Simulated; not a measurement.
# Energy ranking of InBiTe3 structures

All numbers below come from DFT PBE, scalar-relativistic, plane waves, PAW. Settings: cutoff 420 eV, Γ-centred meshes spaced at most about 0.3 Å⁻¹, and about 0.25 Å⁻¹ or finer for metals (2π included), Gaussian smearing. No spin polarisation.

Formation energies are uncorrected and refer to the elements' standard structures at the same level.

These are static total energies at zero pressure. Larger cells and other orderings weren't all tried, so the list isn't exhaustive. The k mesh leaves some 4 meV/atom of noise in the energy of each metallic cell. Weakly bound directions are ill-defined at this level, which has no dispersion term (P4mm at 39.8 Å³/atom), and this can change margins and order among such cells. Spin–orbit coupling, which can matter for Bi and Te, is left out. The reference form of Te is held partly by dispersion forces, which this level lacks.

Invented guesses were relaxed alike, and ends that match in structure were merged. ΔE counts from the first row. Coordination counts Te atoms around Bi and In (those within 1.25 times the shortest such distance or 1.15 times the sum of covalent radii, 1.27 where that leaves under three; a plus sign parts nearer from farther groups; the shortest distance is added where it exceeds 1.18 times the sum of covalent radii). The ends were matched against large subsets of the Crystallography Open Database and the Materials Project, so a missing match doesn't prove that a structure is unreported.

| # | reached from | type and space group | atoms | Å³/atom | coordination | ΔE (meV/atom) | gap on mesh (eV) | in databases |
| --- | --- | --- | --- | --- | --- | --- | --- | --- |
| 1 | TlZnF3 type (P4mm) | P4mm (No. 99) | 5 | 39.8 | In 1+4, Bi 4 | 0 | 0.00 | no match |
| 2 | CeBPt3 type (P4mm) | P4mm (No. 99) | 5 | 39.5 | In 8 from 3.5 Å, Bi 1+4 | 111 | 0.00 | no match |
| 3 | SrSnO3 type (Pm-3m) | Pm-3m (No. 221) | 5 | 42.8 | In 12 from 4.2 Å, Bi 6 | 346 | 0.00 | no match |
| 4 | random cell | P-6m2 (No. 187) | 5 | 42.1 | In 8 from 4.3 Å, Bi 2 | 368 | 0.00 | no match |
| 5 | random cell | Immm (No. 71) | 5 | 43.0 | In 2, Bi 2 | 376 | 0.00 | no match |
| 6 | RbGeI3 type (Pm-3m) | cubic perovskite, Pm-3m (No. 221) | 5 | 35.8 | In 6, Bi 12 from 4.0 Å | 447 | 0.00 | no match |

The lowest: Space group P4mm (No. 99), tetragonal, a = 5.360 Å, c = 6.921 Å. In is surrounded by 1 Te at 2.74 Å and 4 Te at 3.00 Å; Bi is surrounded by 4 Te at 3.11 Å; Te on a site of symmetry 2mm is surrounded by 2 In at 3.00 Å, 2 Bi at 3.11 Å and 6 Te at 3.79–3.90 Å; around Te on a site of symmetry 4mm lie 1 In at 2.74 Å and 4 Te at 3.90 Å. Its energy over the elements is −0.03 eV/atom. The formation energy is too near zero to say whether this cell lies below the elements. An observed structure of this formula, if there is one, may be missing.

Space group P4mm (No. 99). a = 5.360 Å, b = 5.360 Å, c = 6.921 Å, α = 90.00°, β = 90.00°, γ = 90.00°
| atom | site | symmetry | x | y | z |
| --- | --- | --- | --- | --- | --- |
| In | 1b | 4mm | 0.5000 | 0.5000 | 0.4143 |
| Bi | 1a | 4mm | 0.0000 | 0.0000 | 0.8367 |
| Te | 2c | 2mm. | 0.5000 | 0.0000 | 0.6093 |
| Te | 1b | 4mm | 0.5000 | 0.5000 | 0.0189 |

The second: Space group P4mm (No. 99), tetragonal, a = 4.760 Å, c = 8.720 Å. In has 4 Te at 3.47 Å and 4 Te at 3.73 Å; Bi is surrounded by 1 Te at 2.91 Å and 4 Te at 3.18 Å; Te on a site of symmetry 4mm is surrounded by 1 Bi at 2.91 Å and 4 In at 3.47 Å; around Te on a site of symmetry 2mm lie 2 Bi at 3.18 Å, 4 Te at 3.37 Å and 2 In at 3.73 Å. Counting Te atoms around Bi and In, the first has In 1+4, Bi 4 and the second has In 8 from 3.5 Å, Bi 1+4. Cells relaxed within their symmetry can be saddle points. Some types were kept out of the candidates beforehand, so the set may lack a known form.
